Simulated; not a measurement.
# ZnSnN2: the band gap up the ladder of functionals

An exercise on one series of results from a longer session: the logs are not shown, and one member is left open.

The runs shown are made with an electronic-structure code. PAW datasets, plane waves. The cell comes from a prototype generator: it can be a known phase or a hypothetical one. Spin polarisation is off.

### The system as given

The cell was relaxed beforehand with r2SCAN.

It is trigonal, P3m1 (No. 156); conventional cell a = 3.388 Å, c = 5.465 Å, 13.58 Å³ an atom. Near Zn stand 4 N at 2.03–2.10 Å; near Sn stand 4 N at 2.02–2.11 Å; near N stand 1 Zn at 2.10 Å and 3 Sn at 2.11 Å; near N stand 1 Sn at 2.02 Å and 3 Zn at 2.03 Å.

The structure in full:

```cif
data_structure
_symmetry_space_group_name_H-M 'P 1'
_symmetry_Int_Tables_number 1
_cell_length_a 3.3885
_cell_length_b 3.3885
_cell_length_c 5.4646
_cell_angle_alpha 90.000
_cell_angle_beta 90.000
_cell_angle_gamma 120.000
_cell_volume 54.34
loop_
_atom_site_label
_atom_site_type_symbol
_atom_site_fract_x
_atom_site_fract_y
_atom_site_fract_z
_atom_site_occupancy
Zn1 Zn 0.33333 0.66667 0.98423 1
Sn1 Sn 0.66667 0.33333 0.51410 1
N1 N 0.33333 0.66667 0.36853 1
N2 N 0.66667 0.33333 0.88313 1
```

The first run:

Contents of input.yaml:

```yaml
crystal:
  lattice:
    - [3.3884683688, 0.0, 0.0]
    - [-1.6942341844, 2.9344996873, 0.0]
    - [0.0, 0.0, 5.4645745195]
  atoms:
    - { symbol: Zn, position: [0.3333333333, 0.6666666667, -0.0157691457] }
    - { symbol: Sn, position: [0.6666666667, 0.3333333333, 0.5141018771] }
    - { symbol: "N", position: [0.3333333333, 0.6666666667, 0.3685336916] }
    - { symbol: "N", position: [0.6666666667, 0.3333333333, 0.883133577] }
kpoints:
  mp_grid: { grid: [12, 12, 6] }
  band_path:
    path:
      - [[0.0, 0.0, 0.0], [0.5, -5.0607024887e-17, -6.946881238877e-34], [0.3333333333333, 0.3333333333333, 6.527165387426e-34], [0.0, 0.0, 0.0], [-5.54429552598e-50, -6.711008079309e-50, 0.5], [0.5, -5.0607024887e-17, 0.5], [0.3333333333333, 0.3333333333333, 0.5], [-5.54429552598e-50, -6.711008079309e-50, 0.5]]
      - [[0.5, -5.0607024887e-17, 0.5], [0.5, -5.0607024887e-17, -6.946881238877e-34]]
      - [[0.3333333333333, 0.3333333333333, 0.5], [0.3333333333333, 0.3333333333333, 6.527165387426e-34]]
    npoints: 10
hamiltonian:
  xc: pbe
scf:
  occupations: { method: fermi_dirac, width: 0.02 }
  n_extra_bands: 5
output:
  forces: true
  stress: true
  eigenvalues: true
```

Started as:

```
dft run input.yaml --threads 2 --pin off --max-ram 2211MiB --backend cpu --events-out ev --progress --plain --runs-dir out
```

Steps of the session up to this table: PBE band path; r2SCAN at the same geometry; HSE06 at the same geometry; PBE+SOC; PBE0 at the same geometry; LDA at the same geometry.

One of the session's tables, all rows but one given; the rest of the session is left out.

| level | gap (eV) |
| --- | --- |
| PBE | ? |
| r2SCAN | -0.01 |
| HSE06 | 0.00 |
| PBE+SOC | -0.01 |
| PBE0 | 0.48 |
| LDA | -0.04 |

Q: Estimate the row for PBE from the others.

**Answer.** gap (eV): -0.03. In the column «gap (eV)» it lies between LDA (-0.04) and r2SCAN (-0.01).

Meshes: PBE 12×12×6, r2SCAN 12×12×6, HSE06 6×6×4, PBE+SOC 12×12×6, PBE0 6×6×4, LDA 12×12×6.

PBE finds no gap, while PBE0 opens one of up to 0.48 eV: the level of theory decides whether this is called a metal.

Limits of these values: Warnings in the runs' records: stress scf threshold loose, stress exchange threshold loose, filled band counts differ across k points.

Run times: 6 timed runs behind this (inputs of 4 atoms) took 16 s to 3 min of wall time each (median 58 s), on 2 threads of Arm Neoverse N1. Among them: LDA single point, 16 s; PBE band structure, 18 s; r2SCAN single point, 37 s; PBE0 single point, 3 min; HSE06 single point, 3 min. Each time covers all that its run computed. The hosts were shared, and the program was a development build.
